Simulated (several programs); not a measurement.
## What each method gives for SiSnHH (chair-type functionalised monolayer)

A free-standing chair-type functionalised monolayer of SiSnHH, relaxed with r2SCAN in the unnamed code, was computed with several methods. In-plane lattice: a = 4.273 Å, b = 4.273 Å, γ = 120.0°; thickness between the outer nuclei 3.99 Å. Around Si lie 1 H at 1.49 Å and 3 Sn at 2.59 Å; around Sn lie 1 H at 1.72 Å and 3 Si at 2.59 Å; around H lie 1 Si at 1.49 Å; around H lie 1 Sn at 1.72 Å. All values are calculated for a non-magnetic cell, which may be hypothetical.

```xyz
4
Lattice="4.2733 0.0000 0.0000 -2.1367 3.7008 0.0000 0.0000 0.0000 31.6059" Properties=species:S:1:pos:R:3 pbc="T T F"
Si    0.0000    2.4672   10.3727
Sn    2.1367    1.2336    9.5982
H     0.0000    2.4672   11.8647
H     2.1367    1.2336    7.8790
```
Periodic in the plane only; c spans the vacuum.

Gaps and times are for a single point on this cell. Times are rough, from shared hosts (Arm Neoverse V1), and each method has its own mesh and cell size. PM6 (MOPAC), PM7 (MOPAC), GFN1-xTB (tblite), GFN2-xTB (tblite) treat a cluster of cells at its zone centre, which samples few k points: where these miss a band edge, the gap comes out too large for that reason alone. Gaps from k meshes are read at a limited set of points (mesh, symmetry points, PBE's band edges), so each method's own least gap may be somewhat smaller. xTB and the PM methods were fitted mostly to molecules, and can miss a solid's gap by electronvolts. Minimal bases can be far off for gaps. Times of the plane-wave rungs are withheld (a dash), since they come from other jobs, hosts and meshes; the meshes of hybrids and Hartree-Fock don't converge their gaps to the digits shown. GLLB-SC's gap includes the derivative discontinuity. d marks a direct gap, i an indirect one (no mark: not told apart).

| method | kind | gap (eV) | atoms computed | processor time |
| --- | --- | --- | --- | --- |
| PM7 (MOPAC) | semi-empirical | 7.99 | cluster | – |
| GFN1-xTB (tblite) | tight binding | 0.87 | cluster | – |
| GFN2-xTB (tblite) | tight binding | 0.77 | cluster | – |
| PM6 (MOPAC) | semi-empirical | 4.72 | cluster | – |
| light PBE (260 eV, its own mesh) | light plane-wave | 1.36 d | 4 | 4.5 s |
| PBE/single zeta (GPAW) | small basis | 1.64 d | 4 | – |
| PBE | semilocal | 1.38 d | 4 | – |
| LDA | semilocal | 1.26 d | 4 | – |
| r2SCAN | semilocal | 1.67 d | 4 | – |
| GLLB-SC (GPAW) | model potential | 2.32 | 4 | – |
| PBE+SOC | semilocal | 1.28 d | 4 | – |
| PBE0 | hybrid | 2.68 d | 4 | – |
| HSE06 | hybrid | 2.05 d | 4 | – |
| r2SCANh | hybrid | 2.11 d | 4 | – |
| LC-ωPBE | hybrid | 6.43 d | 4 | – |
| HSE06+SOC | hybrid | 1.94 d | 4 | – |

Against HSE06 (2.05 eV) the nearest gap at the points sampled is that of r2SCANh (+0.06 eV) and the farthest that of PM7 (MOPAC) (+5.94 eV). HSE06 is only a yardstick of convenience, and nearness to it can be luck.

Only the rows marked +SOC include spin-orbit coupling.
